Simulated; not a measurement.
Input

```yaml
crystal:
  lattice:
    - [-2.4185932053, 2.4185932053, 1.3205518901]
    - [2.4185932053, -2.4185932053, 1.3205518901]
    - [2.4185932053, 2.4185932053, -1.3205518901]
  atoms:
    - { symbol: Pd, position: [0.0, 0.0, 0.0], spin: 0.5 }
    - { symbol: Pd, position: [0.75, 0.25, 0.5], spin: 0.5 }
hamiltonian:
  xc: blyp
  pseudopotentials:
    kind: paw
    paw:
      Pd: "pseudopotentials/Pd.paw"
basis:
  ecutwfc: 420
  fft_grid_basis: typed
kpoints:
  mp_grid: { grid: [13, 13, 9], shift: [0, 0, 0] }
magnetization:
  spin_polarized: true
scf:
  occupations: { method: fermi_dirac, width: 0.05 }
relax:
  max_steps: 60
  f_tol: 0.01
  cell: {}
```

Output

```
Warning: crystal.symmetry: narrowed to the stabiliser of the k-point mesh — unitary ops 16 → 4; excluded 12 operations that carry a point of the 13×13×9 mesh (shift [0, 0, 0]) off the mesh (the run samples exactly the mesh kpoints.mp_grid names, as under crystal.symmetry.detect: false, and its converged state has the mesh's symmetry, not the crystal's; ε∞, the Born charges and the force constants of a linear response (`dielectric:` by the response, `phonons.method: dfpt`) are averaged over those of the crystal's operations that the state keeps within a tolerance, where `mesh_tensors`, `unaveraged_element` or `gamma_mean_max_change_ev_ang2` stands beside them; a row that `dielectric.field_direction` solves alone is averaged likewise, with nothing beside; a Γ-centred mesh of equal divisions is mapped onto itself by every operation and keeps the whole group, as does a half-shifted one under kpoints.further_shifts: images)
Engine: dft, aarch64-unknown-linux-gnu
Pseudopotentials: kind: paw
Pseudopotential: Pd, paw, valence charge 18, recommended cutoff 420 eV (normal) 
Functional definition: BLYP
  parameter beta = 0.0042
  parameter a = 0.04918
  parameter b = 0.132
  parameter c = 0.2533
  parameter d = 0.349
  exchange = b88_x(beta = beta)
  correlation = lyp_c(a = a, b = b, c = c, d = d)
Crystal: 2 atoms, lattice volume = 30.899 Å³
Basis set: ecut = 420 eV, 601 PW (Γ), exchange–correlation on 50×50×50 points (8 copies of the dense FFT grid, shifted against one another)
Bands: 23, of which v1, the nominal top of the filled ones, is band 18 counted from 1 (17 counted from 0)
Symmetry: 4 space group operations
k-points: 413 of 1521
Non-local potential: Pd, projectors of the file, l = 0: 2, l = 1: 2, l = 2: 2, l = 3: 1
PAW form: soft (Blöchl's): semilocal exchange-correlation on the pseudo side does not see the compensation charge
PAW frozen core: Pd, regenerated for the run's functional, and the local potential with it (the file was generated under x = pbe(κ = 0.804, μ = 0.2195149727645171), c = pbe(β = 0.06672455060314922))
PAW one-centre angular grid: Pd, 590 points (default); XC on 64 Gauss nodes
Initial density: superposition of atomic densities (chi_scale 0.1, normalization cell)
Starting moments: Σ|m| = 1 μB on 2 of 2 sites
Initial wavefunctions: pseudopotential atomic-orbital guess
Functional: x = b88, c = lyp
SCF iter   1: F=—  HF=-13975.953618 eV  |F-HF|=—  |Δ(HF+E_count)|=         —  Δρ=8.76e-2 (↑8.76e-2 ↓5.55e-2)  dr2=5.90e0  dr2_m=1.31e-1  M=0.384 μB ∫|m|=0.395 μB  β_m=0.30  ethr=3.10e-3  ⟨swp⟩=5.3  Hψ=81622  notcnv=0
spin=Collinear: Kerker preconditioning applied to the charge; magnetization (m = ρ↑ − ρ↓) channel mixes plain (no charge-response kernel on spin).
SCF iter   2: F=—  HF=-13974.884037 eV  |F-HF|=—  |Δ(HF+E_count)|=    1.07e0  Δρ=5.41e-2 (↑5.41e-2 ↓3.16e-2)  dr2=1.94e0  dr2_m=8.82e-2  M=0.304 μB ∫|m|=0.322 μB  β_m=0.30  ethr=3.10e-3  ⟨swp⟩=2.6  Hψ=37950  notcnv=0  defer=203
SCF iter   3: F=—  HF=-13974.372818 eV  |F-HF|=—  |Δ(HF+E_count)|=   5.11e-1  Δρ=2.22e-2 (↑1.74e-2 ↓2.22e-2)  dr2=9.48e-2  dr2_m=6.09e-2  M=0.234 μB ∫|m|=0.256 μB  β_m=0.30  ethr=3.10e-3  ⟨swp⟩=2.1  Hψ=30916  notcnv=0  defer=203
...
SCF iter   4: F=—  HF=-13975.011154 eV  |F-HF|=—  |Δ(HF+E_count)|=   1.73e-6  Δρ=2.21e-7 (↑1.04e-7 ↓2.21e-7)  dr2=2.17e-11  dr2_m=2.41e-12  M=-0.000 μB ∫|m|=0.000 μB  β_m=0.71  ethr=1.00e-12  ⟨swp⟩=5.0  Hψ=76068  notcnv=0
SCF iter   5: F=-13975.011154 eV  HF=-13975.011154 eV  |F-HF|=7.28e-12  |Δ(HF+E_count)|=  2.91e-11  Δρ=8.39e-8 (↑8.21e-8 ↓8.39e-8)  dr2=1.32e-12  dr2_m=1.71e-12  M=-0.000 μB ∫|m|=0.000 μB  ethr=1.00e-12  ⟨swp⟩=4.5  Hψ=66098  notcnv=0
the starting moments were not kept: the SCF closed with an absolute magnetisation of 5.3e-6 μB, where they sum to 1 μB in size (2 sites). That is at most 0.1 of that sum. Measured as dr2_m measures the in/out step, that magnetisation stands 1.0e-11 eV from none, at or under the dr2_threshold of 2.0e-11 eV: it is no larger than a step whose dr2_m would equal this threshold.
SCF 27 converged in 5 iterations: F = -13975.011154 eV  dr2 = 1.32e-12
relax step  27: F+E_penalty+E_count = -13975.01115395 eV  Δ(F+E_penalty+E_count) = -2.357e-5 eV  max|allowed force component| = 8.183e-5 eV/Å  Δτ_max = 0.0000 Å  P = +0.000 GPa  Ω = 34.209 Å³  stress off target by 2.61e-3 GPa  SCF on the basis re-selected at this cell (its energy is not comparable with the rows above)  (5 SCF iters)
basis re-selected at this cell: Δ(F+E_penalty+E_count) = -2.357e-5 eV, ΔP = -0.003 GPa vs the last step (what re-selecting the basis moved, of the pressure what is left beyond the Pulay correction that the steps carried, after the strain that the cell walked since its last selection, with what the two solves' SCF thresholds leave and, on support functions, any second-order correction that the steps lacked; it is no measure of the basis error at this ecutwfc). This SCF's stress stands 2.61e-3 GPa from its target on what of the cell is left free (relax.cell.stress_tol is 5.00e-2 GPa) and its largest allowed force component is 8.18e-5 eV/Å (relax.f_tol is 1.00e-2 eV/Å): within both
SCF converged after 5 iterations
Magnetization: -0.0000 μB (18.0000 up, 18.0000 down)
Absolute magnetization: 0.0000 μB (∫|ρ↑−ρ↓|, with the PAW one-centre terms)
Spin contamination: 0.0000 ħ² per cell (⟨S²⟩ above its minimum at these occupations)
Per-site moments (μB) at R_I (Å): [(-2.547187778989507e-6, 1.132469756816934), (-2.5471877793110434e-6, 1.132469756816934)]
Free energy (F): -13975.011154 eV
Harris-Foulkes:  -13975.011154 eV  (|F-HF|=7.28e-12)
Internal energy: -13974.981651 eV  (E = F + TS)
E sigma→0 (E₀):  -13974.996402 eV
Entropy (-TS):   -0.029503 eV (-14.751 meV/atom)
Fermi energy:    16.691057 eV
--- Per-component energies (eV) ---
  E_band       = -370.873664
  E_kinetic    = 1026.631309
  E_local      = -3993.587280  (includes V_loc(G=0)·N_el)
  E_nonlocal   = 432.238086
  E_hartree    = 1616.394586
  E_xc         = -330.639084
  E_vxc        = -413.912215  (∫ρ·V_xc dr)
  E_paw        = -7536.334786  (= ΣΔE_a)
  E_vpaw       = -655.033148  (= ΣTr[D̂ρ^β])
  E_aug_tail   = 0.000402  (compensation charges beyond the density's cutoff)
  E_ewald      = -5189.858539
  E_core_change = 0.173656  (= ΣΔE_core)
  E_smearing   = -0.029503  (= −TS)
  E_closure    = 0.000000  (closes the sum)
  Σ components = -13975.011154   (vs F -13975.011154, Δ=0.00e0)
--- Forces (eV/Å), atoms counted from 1 ---
  atom   1  Pd    -0.00008183     0.00008183    -0.00000000
  atom   2  Pd     0.00008183    -0.00008183     0.00000000
  max |Σ_I F_I| component: 0.00e0 eV/Å
--- Stress (GPa, compression-positive) ---
       -0.000056       0.002361       0.000450
        0.002361      -0.000056       0.000450
        0.000450       0.000450       0.001273
  P = ⅓ Tr σ = 0.0004 GPa (0.004 kbar)
--- Relaxed structure (24 steps of the walk, 22 accepted, 3 SCFs on fresh bases) ---
  F+E_penalty+E_count = -13975.01115395 eV   max|allowed force component| = 8.183e-5 eV/Å   (the final SCF, on the basis selected at the relaxed cell)
  cell:  # Å, volume = 34.2093 Å³
    - [-2.9783798576943803, 3.390141227654493, 1.3414566000271007]
    - [3.390141227654493, -2.9783798576943803, 1.3414566000271007]
    - [1.912019705943646, 1.912019705943646, -0.5873148968069911]
  atoms:
    - { symbol: Pd, position: [0.007631047390153963, -0.007631047390153963, 0.0] }
    - { symbol: Pd, position: [0.742368952609846, 0.2576310473901541, 0.5000000000000001] }
```

Command:

```sh
dft run input.yaml --threads 2 --pin off --max-ram 5120MiB --backend cpu --events-out ev --progress --plain --runs-dir out
```

On 2 threads of Arm Neoverse V2 (shared host) this took about 440 s of wall time and 870 s of CPU time.
